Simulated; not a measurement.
**F in wurtzite AlN: two kinds of site compared**

Calculated with an electronic-structure code (density functional theory, PAW, plane waves); no spin–orbit coupling unless a column names it. Supercells of about 97 atoms, the single k point (¼, ¼, ¼) without its symmetry partners; each charge state relaxed with PBEsol, HSE06 on those atoms; monopole and alignment terms included (assumed dielectric constant 8.5). The valence top and gap of the host come from its small cell on a dense mesh, with the band extrema sought between the mesh points, lined up by the mean potential; the HSE06 gap is 5.54 eV. E₀ is the formation energy against the elements with the Fermi level at the valence top. One formula unit forms from the elements with ΔH = -3.03 eV.

```
                        site  change in Al atoms  change in N atoms  charge q  E₀ (eV)  moment (μB)        nearest atoms at the end (Å)
F started in the widest void                   0                  0        −1     2.40  0 (no spin)   Al 1.86, Al 1.86, Al 1.86, N 2.30
       F started on a N site                   0                 -1        +2    -5.29  0 (no spin)  Al 2.05, Al 2.05, Al 2.06, Al 2.56
       F started on a N site                   0                 -1        +1    -1.53          1.0  Al 1.93, Al 1.96, Al 2.01, Al 2.68
       F started on a N site                   0                 -1         0     1.94  0 (no spin)   Al 1.81, Al 2.02, Al 2.05, N 2.53
       F started on a N site                   0                 -1        −1     7.30          1.0   Al 1.79, Al 2.08, Al 2.09, N 2.50
```

With Δμ(Al) + Δμ(N) = ΔH, both Δμ ≤ 0, a state costs E = E₀ − ΣΔn·Δμ + q·E_F. The potential of F shifts all rows alike, so it doesn't bear on the site.

Q: At the Al-rich limit (Δμ(Al) = 0.00, Δμ(N) = -3.03 eV) with the Fermi level at 0.85 of the gap (4.71 eV), which site wins among these states?

A: F started in the widest void, q = −1: -2.31 eV; F started on a N site, q = 0: -1.09 eV. The first lies 1.22 eV below the second.

Q: At the N-rich limit (Δμ(Al) = -3.03, Δμ(N) = 0.00 eV) with the Fermi level at 0.15 of the gap (0.83 eV), which site wins among these states?

A: F started on a N site, q = +2: -3.63 eV; F started in the widest void, q = −1: 1.57 eV. The first lies 5.20 eV below the second.

States whose charge sits in a host band, or whose spin is in doubt, are left out. One k point without its symmetry partners, a small cell and PBEsol atoms leave errors of several tenths of an eV. Sites or charges missing from the table could lie lower, so a margin could be narrower or wider. A negative energy means that the potential of F must lie below its element's, or that the Fermi level can't stay there.

Time and hardware: 9 of the runs behind this (HSE06 single point) needed 4.6 s to 5.6 min of wall time each (median 33 s), on 4 to 8 threads of AMD EPYC 7R13 or Arm Neoverse V2 (where recorded), plus one NVIDIA GB300 or H100 GPU for 7 of the runs. Some machines were shared, so the times are rough. The program was a development build.
